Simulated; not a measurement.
Free-standing sheet of LaSI, relaxed with PBE+D3(BJ):

```
La S I
1.0
     4.23914    0.00000    0.00000
    -2.11957    3.67120    0.00000
     0.00000    0.00000   32.00000
La S I
1 1 1
Cartesian
  0.0000 0.0000 16.3294
  0.0000 2.4475 17.6415
  0.0000 2.4475 14.0291
```

All runs: unnamed code, plane waves and PAW. First level: PBE+D3(BJ), scalar-relativistic. Cutoff 420 eV; k points 6×6×1 on the computed 3-atom cell (Γ-centred); Gaussian smearing, width 0.02 eV; no spin polarisation. No periodic images along c.

- Band gap on the sampled k points: 2.61 eV
- Least direct gap: 2.61 eV (the gap is direct)
- Ionisation potential from the Kohn-Sham band edge: 7.02 eV (top face), 6.53 eV (bottom face)
- Electron affinity from the Kohn-Sham band edge: 4.41 eV (top face), 3.92 eV (bottom face)

(1) What does PBE+D3(BJ) with spin-orbit coupling give at the same atoms (6×6×1 mesh, 420 eV)?

Empty f levels come out too low without a Hubbard U and can form the conduction band's edge or flat bands above it. The sheet is a generated trial structure of the 1H type, which may not exist.

Answers

(1) Band gap on the sampled k points 2.50 eV; least direct gap 2.57 eV; ionisation potential from the Kohn-Sham band edge 6.94 eV (top face), 6.42 eV (bottom face); electron affinity from the Kohn-Sham band edge 4.44 eV (top face), 3.92 eV (bottom face).

Spin-orbit coupling narrows the gap by 0.11 eV: against the vacuum the valence top moves by +0.08 eV and the conduction bottom by -0.02 eV.

Wall times with 3 atoms in the input: PBE+D3(BJ) single point, 17 s; PBE+D3(BJ) single point with spin-orbit coupling, 51 s. They ran on 2 threads of Intel Xeon Platinum 8581C (Emerald Rapids). Launch command: `dft run input.yaml --threads 2 --pin off --max-ram 5632MiB --backend cpu --events-out ev --progress --plain --runs-dir out`. Each time covers all that its run computed. The hosts were shared with other jobs. The program was a development build.
